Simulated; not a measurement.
What DFT gives for HfH₂

```yaml
crystal:
  lattice:
    - [0.00000, 2.58095, 2.58095]
    - [2.58095, 0.00000, 2.58095]
    - [2.58095, 2.58095, 0.00000]
  atoms:
    - { symbol: H, position: [0.25000, 0.25000, 0.25000] }
    - { symbol: H, position: [0.75000, 0.75000, 0.75000] }
    - { symbol: Hf, position: [0.00000, 0.00000, 0.00000] }
```

The numbers come from plane-wave PAW DFT: r2SCAN, no spin polarisation, 500 eV, 11×11×11 Γ-centred k points, fermi-dirac occupations (width 0.1 eV). Nothing was relaxed.

Problem. Is there a gap?

Solution. It is a metal, with about 1.3 states/eV a cell as the mean within 0.25 eV of the Fermi level, mostly Hf d (98 %).

Problem. Are the atoms at rest?

Solution. The forces vanish by the symmetry of the sites.

Problem. How is the charge shared?

Solution. Bader charges in e: Hf +1.69, H -0.85. In the mean Hf gives up most and H takes most.

Problem. What is the formation energy?

Solution. -0.25 eV an atom against the elements' usual phases (free molecules for gases, crystals otherwise, with no correction for O₂ or N₂), so it is bound against them; other compounds may still compete. Relaxing would lower it.

Origin: a known structure type with other elements, at an estimated volume, so it need not be a known compound. Caveats: atoms or cell far from equilibrium.

The run behind this (3 atoms in its input) needed 25 s on one thread (processor not recorded). The program was a development build.
